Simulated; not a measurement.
## Trial structures of Cs₃KH₄

Cs₃KH₄ was placed in 6 structures, borrowed from other compounds or built from prototypes, and relaxed with PBEsol and then r2SCAN+rVV10 in a PAW code, symmetry kept. Energies are static, from a final single point; gaps are the least over its mesh and special points. No spin polarisation and no zero-point or thermal terms; whether a cell exists isn't addressed.

```json
{"start": "Na3PSe4 type (No. 217)", "ends in": "I-43m", "volume (Å³/atom)": "25.45", "energy, r2SCAN+rVV10 (meV/atom)": "21", "gap, r2SCAN+rVV10 (eV)": "2.86", "shaken (PBEsol)": "returns (8 atoms)"}
{"start": "Li3VS4 type (No. 215)", "ends in": "P-43m", "volume (Å³/atom)": "54.55", "energy, r2SCAN+rVV10 (meV/atom)": "196", "gap, r2SCAN+rVV10 (eV)": "3.16", "shaken (PBEsol)": "returns (8 atoms)"}
{"start": "Mg3ZnO4 type (No. 166)", "ends in": "R-3m", "volume (Å³/atom)": "28.64", "energy, r2SCAN+rVV10 (meV/atom)": "0", "gap, r2SCAN+rVV10 (eV)": "2.63", "shaken (PBEsol)": "returns (8 atoms)"}
{"start": "Li3SbS4 type (No. 121)", "ends in": "I-42m", "volume (Å³/atom)": "30.60", "energy, r2SCAN+rVV10 (meV/atom)": "62", "gap, r2SCAN+rVV10 (eV)": "2.75", "shaken (PBEsol)": "returns (8 atoms)"}
{"start": "Al3GaN4 type (No. 6)", "ends in": "Pmm2", "volume (Å³/atom)": "35.14", "energy, r2SCAN+rVV10 (meV/atom)": "65", "gap, r2SCAN+rVV10 (eV)": "2.92", "shaken (PBEsol)": "returns (8 atoms)"}
{"start": "Mg3NiO4 type (No. 221)", "ends in": "Pm-3m", "volume (Å³/atom)": "29.50", "energy, r2SCAN+rVV10 (meV/atom)": "18", "gap, r2SCAN+rVV10 (eV)": "1.78", "shaken (PBEsol)": "returns (8 atoms)"}
```
Energies count from the lowest cell; the last column tells what a randomly displaced small cell does when relaxed without symmetry, which tests only the distortions that fit it.

Of the symmetric cells the lowest is the one started from Mg3ZnO4 type (No. 166), which ends in R-3m (No. 166), 18 meV an atom below the next (Mg3NiO4 type (No. 221)). Other structures, not tried here, could lie lower.

The cells in order of energy (the first three):
- Mg3ZnO4 type (No. 166): R-3m, 28.64 Å³ an atom. Cs has 6 H at 3.11–3.13 Å; Cs has 6 H at 3.11 Å; K has 6 H at 2.91 Å; H has 6 Cs at 3.11 Å; H has 3 K at 2.91 Å and 3 Cs at 3.13 Å.
- Mg3NiO4 type (No. 221): Pm-3m, 29.50 Å³ an atom. Cs is surrounded by 6 H at 3.09 Å; K is surrounded by 6 H at 3.09 Å; H is surrounded by 6 Cs at 3.09 Å; H is surrounded by 4 Cs at 3.09 Å and 2 K at 3.09 Å.
- Na3PSe4 type (No. 217): I-43m, 25.45 Å³ an atom. Around Cs lie 8 H at 3.12–3.33 Å; around K lie 4 H at 2.90 Å; around H lie 1 K at 2.90 Å and 6 Cs at 3.12–3.33 Å.

The lowest symmetric cell:
```
CELL_PARAMETERS angstrom
2.15080 1.24177 14.29962
-2.15080 1.24177 14.29962
0.00000 -2.48353 14.29962
ATOMIC_POSITIONS crystal
Cs 0.74636 0.74636 0.74636
Cs 0.50000 0.50000 0.50000
Cs 0.25364 0.25364 0.25364
K 0.00000 0.00000 0.00000
H 0.87685 0.87685 0.87685
H 0.63139 0.63139 0.63139
H 0.36861 0.36861 0.36861
H 0.12315 0.12315 0.12315
```

The runs are scalar-relativistic, without spin-orbit coupling.

Wall time of the runs with 8 atoms in the input: r2SCAN+rVV10 single point (6 runs), 7.2 to 47 s each; PBEsol relaxation (12 runs), 2.5 s to 1.9 min each; r2SCAN+rVV10 relaxation (6 runs), 15 s to 6 min each. They ran on 4 threads of various Arm Neoverse and Intel Xeon processors. Launch command: `dft run input.yaml --threads 4 --pin off --max-ram 4608MiB --backend cpu --events-out ev --progress --plain --runs-dir out`. This isn't a like-for-like benchmark. The hosts were shared, so the times are rough. The program was a development build.
